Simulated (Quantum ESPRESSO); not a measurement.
# In2Se2, 1 layer: a series in biaxial strain, part 3 of 9

Aim: how the results for In2Se2, 1 layer change with biaxial strain.

Quantum ESPRESSO 7.5; plane-wave DFT, PBE, GBRV ultrasoft pseudopotentials.

So far. Step 2 (Variable-cell relaxation of the reference):  The last row is no step: it is a fresh SCF in the final cell with a new plane-wave basis, +1 meV from the row before. Step 3 (Relaxation with pw.x, -4 %): The relaxation lowers the energy by 14 meV an atom.

### 4. SCF with pw.x, -4 %

The self-consistent run of this member.

File m0.scf.in:

```
&control
  prefix = 'm0.scf'
  outdir = './out'
  pseudo_dir = './pseudo'
  calculation = 'scf'
  tprnfor = .true.
/
&system
  ibrav = 0
  nat = 4
  ntyp = 2
  ecutwfc = 40
  ecutrho = 200
  occupations = 'smearing'
  smearing = 'fd'
  degauss = 0.002
  nbnd = 23
/
&electrons
  conv_thr = 1e-09
  mixing_beta = 0.4
  electron_maxstep = 120
  mixing_mode = 'plain'
/
ATOMIC_SPECIES
  Se  78.9710  se_pbe_v1.uspp.F.UPF
  In  114.8180  in_pbe_v1.4.uspp.F.UPF
CELL_PARAMETERS angstrom
  3.91742133120000 0.00000000000000 0.00000000000000
  -1.95871066560000 3.39258639072000 0.00000000000000
  0.00000000000000 0.00000000000000 20.14290946400000
ATOMIC_POSITIONS crystal
  Se  0.333333333300 0.666666666700 0.362412060000
  In  0.000000000000 0.000000000000 0.430207637000
  In  0.000000000000 0.000000000000 0.569792363000
  Se  0.333333333300 0.666666666700 0.637587940000
K_POINTS automatic
  12 12 1 0 0 0
```

Launch:

```
OMP_NUM_THREADS=1 mpirun -n 16 pw.x -nk 8 -in m0.scf.in > m0.scf.out
```

The log of the run:

```text
[banner, memory and clock lines left out]
Program PWSCF v.7.5 starts
[citation notice left out]

[...]
Message from routine setup:
[...]
bravais-lattice index     =            0
     lattice parameter (alat)  =       7.4029  a.u.
     unit-cell volume          =    1806.5501 (a.u.)^3
     number of atoms/cell      =            4
     number of atomic types    =            2
     number of electrons       =        38.00
     number of Kohn-Sham states=           23
     kinetic-energy cutoff     =      40.0000  Ry
     charge density cutoff     =     200.0000  Ry
     scf convergence threshold =      1.0E-09
     mixing beta               =       0.4000
     number of iterations used =            8  plain     mixing
     Exchange-correlation=  SLA  PW   PBX  PBC
                           (   1   4   3   4   0   0   0)

[...]
PseudoPot. # 1 for Se read from file:
     ./pseudo/se_pbe_v1.uspp.F.UPF
     Pseudo is Ultrasoft + core correction, Zval =  6.0
     Generated by new atomic code, or converted to UPF format
     Using radial grid of  877 points,  6 beta functions with:
                l(1) =   0
                l(2) =   0
                l(3) =   1
                l(4) =   1
                l(5) =   2
                l(6) =   2
     Q(r) pseudized with  8 coefficients,  rinner =    1.300   1.300   1.300
                                                       1.300   1.300

     PseudoPot. # 2 for In read from file:
     ./pseudo/in_pbe_v1.4.uspp.F.UPF
     Pseudo is Ultrasoft + core correction, Zval = 13.0
     Generated by new atomic code, or converted to UPF format
     Using radial grid of  889 points,  6 beta functions with:
                l(1) =   0
                l(2) =   0
                l(3) =   1
                l(4) =   1
                l(5) =   2
                l(6) =   2
     Q(r) pseudized with  6 coefficients,  rinner =    1.400   1.400   1.400
                                                       1.400   1.400

     atomic species   valence    mass     pseudopotential
     Se                6.00    78.97100     Se( 1.00)
     In               13.00   114.81800     In( 1.00)

     12 Sym. Ops. (no inversion) found

[...]
number of k points=    19  Fermi-Dirac smearing, width (Ry)=  0.0020
[...]
Dense  grid:    86319 G-vectors     FFT dimensions: (  36,  36, 180)

     Smooth grid:    61719 G-vectors     FFT dimensions: (  30,  30, 160)

     Initial potential from superposition of free atoms

     starting charge      34.9999, renormalised to      38.0000

     negative rho (up, down):  2.817E-04 0.000E+00
     Starting wfcs are   26 randomized atomic wfcs

     per-process dynamical memory:    47.2 Mb

     Self-consistent Calculation

     iteration #  1     ecut=    40.00 Ry     beta= 0.40
     Davidson diagonalization with overlap
     ethr =  1.00E-02,  avg # of iterations =  2.9

     negative rho (up, down):  2.113E-04 0.000E+00

     total energy              =    -353.41652126 Ry
     estimated scf accuracy    <       4.16525923 Ry

     iteration #  2     ecut=    40.00 Ry     beta= 0.40
[...]
negative rho (up, down):  2.215E-04 0.000E+00

[...]
total energy              =    -354.22552807 Ry
     estimated scf accuracy    <       0.24581177 Ry

     iteration #  3     ecut=    40.00 Ry     beta= 0.40
[...]
negative rho (up, down):  2.554E-04 0.000E+00

[...]
total energy              =    -354.27870146 Ry
     estimated scf accuracy    <       0.17640165 Ry

     iteration #  4     ecut=    40.00 Ry     beta= 0.40
[...]
negative rho (up, down):  3.064E-04 0.000E+00

[...]
total energy              =    -354.30180169 Ry
     estimated scf accuracy    <       0.00833860 Ry

     iteration #  5     ecut=    40.00 Ry     beta= 0.40
[...]
negative rho (up, down):  2.931E-04 0.000E+00

[...]
total energy              =    -354.30253519 Ry
     estimated scf accuracy    <       0.00057990 Ry

     iteration #  6     ecut=    40.00 Ry     beta= 0.40
[...]
negative rho (up, down):  2.920E-04 0.000E+00

[...]
total energy              =    -354.30266331 Ry
     estimated scf accuracy    <       0.00003757 Ry

[...]
iteration #  9     ecut=    40.00 Ry     beta= 0.40
[...]
negative rho (up, down):  2.900E-04 0.000E+00

[...]
total energy              =    -354.30268270 Ry
     estimated scf accuracy    <       0.00000003 Ry

     iteration # 10     ecut=    40.00 Ry     beta= 0.40
[...]
negative rho (up, down):  2.904E-04 0.000E+00

[...]
total energy              =    -354.30268273 Ry
     estimated scf accuracy    <          6.8E-09 Ry

     iteration # 11     ecut=    40.00 Ry     beta= 0.40
[...]
negative rho (up, down):  2.908E-04 0.000E+00

[...]
total energy              =    -354.30268275 Ry
     estimated scf accuracy    <          1.8E-09 Ry

     iteration # 12     ecut=    40.00 Ry     beta= 0.40
[...]
negative rho (up, down):  2.914E-04 0.000E+00

[...]
End of self-consistent calculation

          k = 0.0000 0.0000 0.0000 (  7715 PWs)   bands (ev):

   -14.9501 -14.7816 -14.7816 -14.7089 -14.7089 -14.6927 -14.6927 -14.5189
   -14.5189 -14.4888 -13.5961 -13.4768  -6.5330  -4.2860  -1.2701  -1.1683
    -1.1683  -1.1043  -1.1043   0.8996   2.2413   4.4918   4.4918

          k = 0.0000 0.0962 0.0000 (  7743 PWs)   bands (ev):

   -14.9496 -14.8111 -14.7797 -14.7381 -14.7030 -14.6949 -14.6892 -14.5440
   -14.5197 -14.4608 -13.5145 -13.3978  -6.4836  -4.2836  -1.6226  -1.5470
    -1.2608  -1.2187  -1.1871   1.2488   2.6569   4.0038   4.5448

[...]
the Fermi energy is    -0.1715 ev

!    total energy              =    -354.30268275 Ry
     estimated scf accuracy    <          2.3E-11 Ry
     smearing contrib. (-TS)   =      -0.00000000 Ry
     internal energy E=F+TS    =    -354.30268275 Ry

     The total energy is F=E-TS. E is the sum of the following terms:
     one-electron contribution =   -1144.65423832 Ry
     hartree contribution      =     587.92322069 Ry
     xc contribution           =    -135.01371814 Ry
     ewald contribution        =     337.44205303 Ry

     convergence has been achieved in  12 iterations

     negative rho (up, down):  2.914E-04 0.000E+00

     Forces acting on atoms (cartesian axes, Ry/au):

     atom    1 type  1   force =     0.00000000    0.00000000    0.00018046
     atom    2 type  2   force =     0.00000000   -0.00000000   -0.00022094
     atom    3 type  2   force =     0.00000000    0.00000000    0.00022094
     atom    4 type  1   force =     0.00000000    0.00000000   -0.00018046

     Total force =     0.000403     Total SCF correction =     0.000011

[...]
```

Run time: 8 s. Hardware: 16 MPI ranks of Arm Neoverse V2, shared host; peak memory 1.4 GiB; 2.1 min of CPU time.

Numbers from this step:

| Item | Value |
| --- | --- |
| free energy | -4820.5336 eV |
| Fermi energy | -0.1715 eV |
| valence top, on the run's zero | -1.104 eV |
| conduction bottom, on the run's zero | 0.8996 eV |
| gap by band count | 2.004 eV |

### 5. Potential by pp.x, -4 %

plot_num = 11 writes the bare and Hartree potential, from which vacuum levels or, in a crystal, the mean potential are read.

File m0.pot.in:

```
&inputpp
  prefix = 'm0.scf'
  outdir = './out'
  filplot = 'm0.pot.dat'
  plot_num = 11
/
```

Launch:

```
OMP_NUM_THREADS=1 mpirun -n 16 pp.x -in m0.pot.in > m0.pot.out
```

The log of the run:

```text
[banner, memory and clock lines left out]
Program POST-PROC v.7.5 starts

          URL

     ./out/m0.scf.save/

     IMPORTANT: XC functional enforced from input :
     Exchange-correlation= PBE
                           (   1   4   3   4   0   0   0)
     Any further DFT definition will be discarded
     Please, verify this is what you really want

     negative rho (up, down):  2.914E-04 0.000E+00

     Calling punch_plot, plot_num =  11
     Writing data to file  m0.pot.dat
     Message from routine chdens:
     namelist plot not found or invalid, exiting
```

Wall time 0.83 s (16 MPI ranks); peak memory 0.09 GiB.

This step gave:

```
slope of the potential above                                          : 7.92e-5 eV/Å
upper vacuum line continued to the top atoms, over the valence top    : 6.103 eV
slope of the potential below                                          : -5.99e-5 eV/Å
lower vacuum line continued to the bottom atoms, over the valence top : 6.103 eV
vacuum level at the upper face over the valence top of the mesh       : 6.104 eV
vacuum level at the lower face over the valence top of the mesh       : 6.104 eV
```

Electrostatic potential energy of an electron; zero at the highest filled level of the SCF mesh. Potential energy, planar mean against z:

```csv
z (Å),"potential energy, planar mean (eV)"
0.0,6.10
0.5,6.10
1.0,6.10
1.5,6.10
2.0,6.10
2.5,6.10
3.0,6.10
3.5,6.10
4.0,6.10
4.5,6.09
5.0,6.06
5.5,5.91
6.0,5.26
6.5,2.45
7.0,-6.51
7.5,-9.50
8.0,-6.38
8.5,-9.35
9.0,-7.37
9.5,-0.242
10.0,3.06
10.5,1.38
11.0,-5.49
11.5,-9.63
12.0,-6.96
12.5,-8.25
13.0,-8.76
13.5,0.461
14.0,4.82
14.5,5.81
15.0,6.04
15.5,6.09
16.0,6.10
16.5,6.10
17.0,6.10
17.5,6.10
18.0,6.10
18.5,6.10
19.0,6.10
19.5,6.10
20.0,6.10
```

(Part 3 of 9 ends here.)

[Logs are printed without paths, hosts, clocks, repeated set-up lines and the standing remarks that a program may print on its own settings, such as how far it seeks lower states.]

[Hosts, paths, dates, database ids (printed as entryN), source tags and the programs' standing remarks are cut or masked in the printed files.]

[Maps of the electrostatic potential energy from the unnamed code leave out the sawtooth potential of an applied field or a dipole correction, so their vacuum need not be flat; planar profiles and work functions include it.]
